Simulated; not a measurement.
**5 guesses for ZnSbO and where they end**

All numbers below come from DFT PBE, scalar-relativistic, plane waves, PAW. All cells share a 420 eV cutoff and Γ-centred k meshes spaced at most about 0.3 Å⁻¹ (about 0.25 or finer for metals, 2π included). No spin polarisation in the final relaxations.

Each guess was relaxed in cell and atoms at zero pressure, within the symmetry of its start. These are static total energies at zero pressure. Coordination counts O atoms around Sb and Zn (those within 1.25 times the shortest such distance or 1.15 times the sum of covalent radii; a plus sign parts nearer from farther groups; the shortest distance is added where it is long for a bond).

```csv
guess,made from,start group,V start (Å³/atom),end group,V end (Å³/atom),coordination at the end,gap on mesh (eV),E over the lowest end (meV/atom)
1,random cell,P4mm,18.5,P4/mmm,20.7,"Zn 4, Sb 2 from 3.7 Å",0,59
2,random cell,P4/mmm,21.4,P4/mmm,20.1,"Zn 8 from 3.6 Å, Sb 4",0,343
3,DyHSe type,P-6m2,14.5,P-6m2,24.0,"Zn 3, Sb 6+6 from 4.4 Å",0,0
4,LiSnN type,P6_3mc,16.9,?,?,?,?,?
5,LuCuGe type,P-6m2,17.4,P-6m2,17.5,"Zn 6 from 3.0 Å, Sb 6 from 3.0 Å",0,993
```

Guess 4 as it starts:

```cif
data_structure
_symmetry_space_group_name_H-M 'P6_3mc'
_symmetry_Int_Tables_number 186
_cell_length_a 3.3670
_cell_length_b 3.3670
_cell_length_c 10.3224
_cell_angle_alpha 90.000
_cell_angle_beta 90.000
_cell_angle_gamma 120.000
_cell_volume 101.35
loop_
_atom_site_label
_atom_site_type_symbol
_atom_site_symmetry_multiplicity
_atom_site_Wyckoff_symbol
_atom_site_fract_x
_atom_site_fract_y
_atom_site_fract_z
_atom_site_occupancy
Zn1 Zn 2 b 0.66667 0.33333 0.72995 1
Sb1 Sb 2 a 0.00000 0.00000 0.49889 1
O1 O 2 b 0.33333 0.66667 0.61580 1
```

Question: Fill in the missing row: what does this guess relax into, and where does it rank?

Answer: It ends in space group P6_3/mmc (No. 194), with a = 3.243 Å, c = 15.797 Å, 24.0 Å³/atom and no gap; its coordination is Zn 3, Sb 6+6 from 4.4 Å. It lies 2 meV/atom over the lowest end, within the noise of guess 3 and below guess 1. Counting O atoms around Sb and Zn, this end and the lowest (guess 3) both have Zn 3, Sb 6+6 from 4.4 Å.

```
CELL_PARAMETERS angstrom
3.24321 0.00000 0.00000
-1.62160 2.80870 0.00000
0.00000 0.00000 15.79663
ATOMIC_POSITIONS crystal
Zn 0.66667 0.33333 0.25000
Zn 0.33333 0.66667 0.75000
Sb 0.00000 0.00000 0.00000
Sb 0.00000 0.00000 0.50000
O 0.33333 0.66667 0.25000
O 0.66667 0.33333 0.75000
```

Formation energies are uncorrected and refer to the elements' standard structures at the same level (O₂ as a molecule).

Question: Is the lowest end bound against the elements?

Answer: Yes: its formation energy is −0.57 eV/atom. Whether it is stable depends on the other phases of the system, which aren't compared here.

The k mesh leaves some 4 meV/atom of noise in the energy of each metallic cell. No dispersion correction is applied, so the spacing and binding between layers, chains or molecules are poorly described (P-6m2 at 24.0 Å³/atom, P6_3/mmc, P4/mmm at 20.7 Å³/atom), and this can change margins and order among such cells. These runs have no spin–orbit coupling, which can matter for Sb. In P-6m2 at 24.0 Å³/atom, P4/mmm at 20.7 Å³/atom, P4/mmm at 20.1 Å³/atom, P-6m2 at 17.5 Å³/atom an odd number of electrons in the primitive cell allows no gap without spin; a larger cell or a magnetic state could open one. Cells relaxed within their symmetry can be saddle points. A lower structure may well exist outside this small set. Some structure types and database cells were kept out of the candidates from the start, so a known form may be missing.

Cost: 5 of the runs behind this (PBE cell relaxation; inputs of 3 to 6 atoms) took 58 s to 9.9 min of wall time each (median 98 s), on one thread of Intel Xeon at 2.7 GHz. Launch command: `dft run input.yaml --threads 1 --pin off --max-ram 2560MiB --backend cpu --events-out ev --progress --plain --runs-dir out`. The hosts were shared with other jobs. The program was a development build.
